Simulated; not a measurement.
**A plane-wave run on Mn2CoO4**

Input file of the program:

```yaml
crystal:
  lattice:
    - [0.0, 3.93623391, 3.93623391]
    - [3.93623391, 0.0, 3.93623391]
    - [3.93623391, 3.93623391, 0.0]
  atoms:
    - { symbol: Co, position: [0.125, 0.125, 0.125] }
    - { symbol: Co, position: [0.875, 0.875, 0.875] }
    - { symbol: Mn, position: [0.5, 0.5, 0.5] }
    - { symbol: Mn, position: [0.0, 0.5, 0.5] }
    - { symbol: Mn, position: [0.5, 0.5, 0.0] }
    - { symbol: Mn, position: [0.5, 0.0, 0.5] }
    - { symbol: O, position: [0.2639, 0.2639, 0.2639] }
    - { symbol: O, position: [0.2917, 0.7361, 0.7361] }
    - { symbol: O, position: [0.2639, 0.2639, 0.7083] }
    - { symbol: O, position: [0.7361, 0.2917, 0.7361] }
    - { symbol: O, position: [0.7083, 0.2639, 0.2639] }
    - { symbol: O, position: [0.7361, 0.7361, 0.7361] }
    - { symbol: O, position: [0.2639, 0.7083, 0.2639] }
    - { symbol: O, position: [0.7361, 0.7361, 0.2917] }
  symmetry: { detect: false, time_reversal: true }
kpoints:
  mp_grid: { grid: [5, 5, 5], shift: [0, 0, 0] }
  band_path:
    path:
      - [0.0, 0.0, 0.0]
      - [0.5, 0.0, 0.5]
      - [0.625, 0.25, 0.625]
      - [0.375, 0.375, 0.75]
      - [0.0, 0.0, 0.0]
      - [0.5, 0.5, 0.5]
      - [0.5, 0.25, 0.75]
      - [0.5, 0.0, 0.5]
    npoints: 8
magnetization:
  spin_polarized: true
scf:
  occupations: { method: fermi_dirac }
  lower_state_search: "off"
  max_iter: 200
hamiltonian:
  pseudopotentials: { kind: paw }
  xc: pbe
  hubbard:
    projectors: all-electron-ortho-atomic
    sites:
      - { species: Co, l: d, u_eff: 2.5 }
      - { species: Mn, l: d, u_eff: 3.75 }
basis:
  ecutwfc: 420
  fft_grid_basis: typed
output:
  forces: true
  stress: true
  eigenvalues: true
  bader: true
  populations: true
  elf: true
  write_potential: true
  volumetric_format: npy
  dos:
    e_range: [-12, 8]
    de: 0.05
    projected: { site_lists: { Co: [Co], Mn: [Mn], O: [O] } }
checkpoint:
  read: saved_state
```

The run starts from an earlier solution of this cell. Magnetic state (reached from a saved solution, and it need not be the lowest): Co1 down, Co2 up, Mn3 down, Mn4 down, Mn5 up, Mn6 up.

Parts of the output:

```
SCF iter   1: F=—  Δρ=3.02e-2  dr2=1.14e-1  dr2_m=5.81e-1  M=0.000 μB ∫|m|=13.534 μB
SCF iter   2: F=—  Δρ=2.13e-2  dr2=5.66e-2  dr2_m=2.85e-1  M=0.000 μB ∫|m|=13.535 μB  defer=4
SCF iter   3: F=—  Δρ=1.89e-3  dr2=8.95e-3  dr2_m=2.60e-4  M=-0.000 μB ∫|m|=13.546 μB  defer=44
SCF iter   4: F=—  Δρ=5.64e-4  dr2=5.20e-4  dr2_m=9.13e-5  M=-0.000 μB ∫|m|=13.538 μB  defer=44
SCF iter   5: F=—  Δρ=2.34e-4  dr2=9.91e-5  dr2_m=1.93e-5  M=-0.000 μB ∫|m|=13.540 μB  defer=44
SCF iter   6: F=—  Δρ=1.60e-4  dr2=5.42e-5  dr2_m=3.99e-6  M=-0.000 μB ∫|m|=13.540 μB  defer=44
SCF iter   7: F=—  Δρ=8.30e-5  dr2=2.12e-5  dr2_m=6.89e-7  M=0.000 μB ∫|m|=13.540 μB  defer=44
SCF iter   8: F=—  Δρ=2.68e-5  dr2=1.92e-6  dr2_m=2.10e-7  M=-0.000 μB ∫|m|=13.540 μB  defer=44
SCF iter   9: F=—  Δρ=2.59e-5  dr2=1.82e-6  dr2_m=1.17e-7  M=0.000 μB ∫|m|=13.540 μB  defer=44
SCF iter  10: F=—  Δρ=1.53e-5  dr2=2.59e-7  dr2_m=9.54e-8  M=-0.000 μB ∫|m|=13.540 μB  defer=44
SCF iter  11: F=—  Δρ=1.51e-5  dr2=2.99e-7  dr2_m=8.01e-8  M=-0.000 μB ∫|m|=13.540 μB
SCF iter  12: F=—  Δρ=1.26e-5  dr2=1.70e-7  dr2_m=6.94e-8  M=-0.000 μB ∫|m|=13.540 μB
SCF iter  13: F=—  Δρ=1.35e-5  dr2=3.11e-7  dr2_m=6.19e-8  M=-0.000 μB ∫|m|=13.540 μB
SCF iter  14: F=—  Δρ=1.06e-5  dr2=1.97e-7  dr2_m=3.79e-8  M=-0.000 μB ∫|m|=13.540 μB
SCF iter  15: F=—  Δρ=1.08e-5  dr2=2.19e-7  dr2_m=3.14e-8  M=-0.000 μB ∫|m|=13.540 μB
SCF iter  16: F=-30372.9160 eV  Δρ=6.03e-6  dr2=2.66e-8  dr2_m=2.07e-8  M=-0.000 μB ∫|m|=13.540 μB
Magnetization:  0.0000 μB (71.0000 up, 71.0000 down)
Absolute magnetization: 13.5543 μB (∫|ρ↑−ρ↓|, with the PAW one-centre terms)
Spin contamination: 6.9005 ħ² per cell (⟨S²⟩ above its minimum at these occupations)
Per-site moments (μB) at R_I (Å): [(-2.2688, 0.7813), (2.2688, 0.7813), (-1.6296, 0.7694), (-1.6296, 0.7694), (1.6296, 0.7694), (1.6296, 0.7694), (-0.0493, 0.7694), (0.0450, 0.7694), (-0.0450, 0.7694), (0.0493, 0.7694), (-0.0493, 0.7694), (0.0451, 0.7694), (-0.0450, 0.7694), (0.0493, 0.7694)]
Free energy (F): -30372.9160 eV
Harris-Foulkes:  -30372.9160 eV  (|F-HF|=5.24e-8)
Internal energy: -30372.9157 eV  (E = F + TS)
E sigma→0 (E₀):  -30372.9158 eV
Entropy (-TS):   -0.0003 eV (-0.022 meV/atom)
Fermi energy:    15.4922 eV
--- Forces (eV/Å), atoms counted from 1 ---
  atom   1  Co     0.0426     0.0004     0.0004
  atom   2  Co     0.0430    -0.0004    -0.0004
  atom   3  Mn     0.0205    -0.0029    -0.0030
  atom   4  Mn     0.0204     0.0029     0.0029
  atom   5  Mn     0.0205    -0.0029     0.0030
  atom   6  Mn     0.0204     0.0030    -0.0029
  atom   7  O     -1.2123    -1.2042    -1.2042
  atom   8  O      1.1698    -1.1732    -1.1732
  atom   9  O      1.1703     1.1729    -1.1739
  atom  10  O     -1.2122     1.2045    -1.2036
  atom  11  O     -1.2117     1.2038     1.2038
  atom  12  O      1.1705     1.1735     1.1734
  atom  13  O      1.1703    -1.1738     1.1729
  atom  14  O     -1.2122    -1.2036     1.2045
--- Stress (GPa, compression-positive) ---
       46.6726      -0.0027      -0.0026
       -0.0025      49.4362       0.0008
       -0.0024       0.0008      49.4366
  P = ⅓ Tr σ = 48.5151 GPa (485.151 kbar)
--- Löwdin populations: 14 sites ---
  site symbol       q [e]    m [muB]
     0     Co     15.8584    -2.4859
     1     Co     15.8584     2.4859
     2     Mn     13.8686    -1.9310
     3     Mn     13.8687    -1.9310
     4     Mn     13.8687     1.9310
     5     Mn     13.8687     1.9310
     6      O      6.7791    -0.0796
     7      O      6.7770     0.0765
     8      O      6.7770    -0.0765
     9      O      6.7791     0.0796
    10      O      6.7791    -0.0796
    11      O      6.7770     0.0765
    12      O      6.7770    -0.0765
    13      O      6.7791     0.0796
  spilling = 0.0041 (of n_electrons = 142.0000)
--- Bader charges: 14 sites ---
  site symbol  charge [e]  shift [e]    m [muB]
     0     Co      1.2453     0.0039    -2.5455
     1     Co      1.2453     0.0039     2.5455
     2     Mn      1.6732     0.0118    -1.8746
     3     Mn      1.6732     0.0118    -1.8746
     4     Mn      1.6732     0.0118     1.8746
     5     Mn      1.6732     0.0118     1.8746
     6      O     -1.1489     0.0069    -0.0557
     7      O     -1.1470     0.0069     0.0708
     8      O     -1.1470     0.0069    -0.0708
     9      O     -1.1489     0.0069     0.0557
    10      O     -1.1489     0.0069    -0.0557
    11      O     -1.1470     0.0069     0.0708
    12      O     -1.1470     0.0069    -0.0708
    13      O     -1.1489     0.0069     0.0557
```

Total energies depend on the potentials used, so only differences within one code and one set of settings carry meaning.

Origin: a known structure type with other elements, at an estimated volume, so it need not be a known compound. Caveats: atoms or cell far from equilibrium.

The run behind this (14 atoms in its input) took 4.3 min on 2 threads (processor not recorded). The program was a development build.
